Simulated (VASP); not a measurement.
## VASP 6.6.1 run: CsCl

INCAR

```
SIGMA = 0.02
LREAL = .FALSE.
LCHARG = .FALSE.
IBRION = -1
LASPH = .TRUE.
NBANDS = 6
LWAVE = .FALSE.
ISIF = 2
EDIFF = 1E-7
ISMEAR = -1
PREC = Accurate
ENCUT = 520
GGA = PE
NSW = 0
NELM = 81
```

KPOINTS

```
KPOINTS created by Atomic Simulation Environment
0
Gamma
6 6 6
0 0 0
```

POSCAR

```
Cs Cl
 1.0000000000000000
    -0.3879487619000000    3.7129735548000000    3.7129735548000000
     3.7129735548000000   -0.3879487619000000    3.7129735548000000
     3.7129735548000000    3.7129735548000000   -0.3879487619000000
 Cs  Cl
   1   1
Cartesian
 -0.0945941974645055 -0.0945941974645055 -0.0945941974645055
  1.8540937843895056  1.8540937843895056  1.8540937843895056
```

The recommended PBE PAW datasets give the neutral cell 16 valence electrons.

Command

```
mpirun -np 1 vasp_std
```

Standard output (part)

```
POSCAR found type information on POSCAR CsCl
 POSCAR found :  2 types and       2 ions
 LDA part: xc-table for (Slater+PW92), standard interpolation
|     EEEEEEE  RRRRRR   RRRRRR   OOOOOOO  RRRRRR      ###     ###     ###     |
|     E        R     R  R     R  O     O  R     R     ###     ###     ###     |
|     E        R     R  R     R  O     O  R     R     ###     ###     ###     |
|     EEEEE    RRRRRR   RRRRRR   O     O  RRRRRR       #       #       #      |
|     E        R    R   R    R   O     O  R    R      ###     ###     ###     |
|     EEEEEEE  R     R  R     R  OOOOOOO  R     R     ###     ###     ###     |
|     The number of bands is not sufficient to hold all electrons. I am       |
|     sorry, but this calculation does not make sense. If you want to         |
|     calculate only selected states, you need to set either EFERMI or        |
|     EREF. EREF specifies around which energy states are supposed to be      |
|     calculated.                                                             |
|     I found NBANDS = 6, NELECT = 16.                                        |
|       ---->  I REFUSE TO CONTINUE WITH THIS SICK JOB ... BYE!!! <----       |
```

VASP stopped before the first electronic step.

The fault: too few bands.

The run took about 0.8 s on one core of a shared host (Intel Xeon Platinum 8488C).
